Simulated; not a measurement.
These are results of an electronic-structure code, DFT PBE, scalar-relativistic, plane waves, PAW, and for the lanthanide a 4f-in-core norm-conserving potential, not measurements. All cells share a 770 eV cutoff and Γ-centred k meshes spaced at most about 0.3 Å⁻¹ (about 0.25 or finer for metals, 2π included). No spin polarisation.

Temperature and zero-point effects are left out.

Question: Which of these relaxed structures of ErSbRh3 is the lowest in energy?
A.

Space group P4/mmm (No. 123). a = 5.199 Å, b = 5.199 Å, c = 4.949 Å, α = 90.00°, β = 90.00°, γ = 90.00°
| atom | site | symmetry | x | y | z |
| --- | --- | --- | --- | --- | --- |
| Er | 1a | 4/mmm | 0.0000 | 0.0000 | 0.0000 |
| Sb | 1c | 4/mmm | 0.5000 | 0.5000 | 0.0000 |
| Rh | 2f | mmm. | 0.0000 | 0.5000 | 0.0000 |
| Rh | 1b | 4/mmm | 0.0000 | 0.0000 | 0.5000 |

B.

Space group Pm-3m (No. 221). a = 4.810 Å, b = 4.810 Å, c = 4.810 Å, α = 90.00°, β = 90.00°, γ = 90.00°
```csv
atom,site,symmetry,x,y,z
Er,1a,m-3m,0.0000,0.0000,0.0000
Sb,1b,m-3m,0.5000,0.5000,0.5000
Rh,3c,4/mm.m,0.0000,0.5000,0.5000
```

C.

Space group Pm-3m (No. 221). a = 4.821 Å, b = 4.821 Å, c = 4.821 Å, α = 90.00°, β = 90.00°, γ = 90.00°
| atom | site | symmetry | x | y | z |
| --- | --- | --- | --- | --- | --- |
| Er | 1b | m-3m | 0.5000 | 0.5000 | 0.5000 |
| Sb | 1a | m-3m | 0.0000 | 0.0000 | 0.0000 |
| Rh | 3c | 4/mm.m | 0.0000 | 0.5000 | 0.5000 |

Answer: B. The next of these, A, lies 0.50 eV/atom higher. Forms: B antiperovskite type, Pm-3m; A P4/mmm; C antiperovskite type, Pm-3m. Counting Er or Rh atoms around Sb (for each partner element, those within 1.25 times its shortest distance or 1.15 times the sum of covalent radii, where it is the nearest in units of that sum or under 1.3; a plus sign parts groups by distance over the sum of covalent radii; the shortest distance is added where it exceeds 1.18 times the sum of covalent radii): B has Sb 6+8; A has Sb 4+4; C has Sb 20 from 3.4 Å. All come from invented guesses. Even the lowest of the cells shown lies +0.15 eV/atom against the elements.

These runs have no spin–orbit coupling, which can matter for Sb. Cells relaxed within their symmetry can be saddle points. Some structure types and database cells were kept out of the candidates from the start, so a known form may be missing.

The lanthanide is trivalent by construction, without f bands, f moments or other valences. The reference runs of the other elements, and any phases without the lanthanide, used 420 eV, which shifts energies against them by under 10 meV/atom. The lanthanide's reference is the lowest of its hcp, dhcp and fcc cells.
